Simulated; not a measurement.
**What a trial cell of Be₂CdTe₃ relaxes into**

Method: DFT PBE, scalar-relativistic, plane waves, PAW. Cutoff 420 eV, Gaussian smearing, Γ-centred meshes. Cell and atoms relax first on a coarse mesh, the cell is then made exact in the group found at 0.06 to 0.08 Å, and last on a converged mesh; the steps can't lower the symmetry of their start. No spin polarisation.

This trial cell of Be₂CdTe₃ was written down by chemical analogy (Imm2, No. 44). Its size is a guess.

```
Be Cd Te
1.0
    -2.01500    6.05000    2.85000
     2.01500   -6.05000    2.85000
     2.01500    6.05000   -2.85000
Be Cd Te
2 1 3
Direct
  0.66670 0.00000 0.66670
  0.33330 0.00000 0.33330
  0.00000 0.00000 0.00000
  0.91670 0.75000 0.16670
  0.58330 0.75000 0.83330
  0.25000 0.75000 0.50000
```

Energies over the elements count from the elements' standard structures at the same level, with no fitted energy shifts.

Q: Describe the relaxed structure.

A: The symmetry stays Imm2 (No. 44). The volume per atom grows by 14.4 %, from 23.2 to 26.5 Å³. The shortest distance goes from 2.47 Å (Be–Te and Cd–Te) to 2.45 Å (Be–Te). Conventional cell: a = 4.170 Å, b = 12.617 Å, c = 6.046 Å. Around Be lie 4 Te at 2.45–2.50 Å; around Cd lie 4 Te at 2.82–2.84 Å; Te on a site of symmetry m is surrounded by 3 Be at 2.46–2.50 Å and 1 Cd at 2.84 Å; Te on a site of symmetry mm2 is surrounded by 2 Be at 2.45 Å and 2 Cd at 2.82 Å.

```
Be Cd Te
1.0
    -2.08494    6.30831    3.02312
     2.08494   -6.30831    3.02312
     2.08494    6.30831   -3.02312
Be Cd Te
2 1 3
Direct
  0.67085 0.99964 0.67121
  0.32843 0.99964 0.32879
  0.99319 0.99319 0.00000
  0.90971 0.72491 0.18480
  0.54012 0.72491 0.81520
  0.30770 0.80770 0.50000
```

Q: Give its energy and gap.

A: The formation energy is −0.360 eV/atom. The gap on the 8×8×8 mesh of the 6-atom cell is 1.76 eV.

Whether it is stable depends on the other phases of the system, which aren't compared here.

The last run used Gaussian smearing of 0.02 eV. Spin–orbit coupling, which can matter for Te, is left out. Kohn–Sham gaps at this level usually fall short of measured ones. The missing spin–orbit coupling can work the other way here. The reference form of Te is held partly by dispersion forces, which this level lacks. Symmetry constrained the relaxation, so the result can be a saddle point.

Time and hardware: of two of the runs behind this (PBE cell relaxation; inputs of 6 atoms), the shorter needed 2.1 min of wall time and the longer 4.5 min, on one thread of Arm Neoverse V2. Launch command: `dft run input.yaml --threads 1 --pin off --max-ram 2560MiB --backend cpu --events-out ev --progress --plain --runs-dir out`. The hosts were shared with other jobs. The program was a development build.
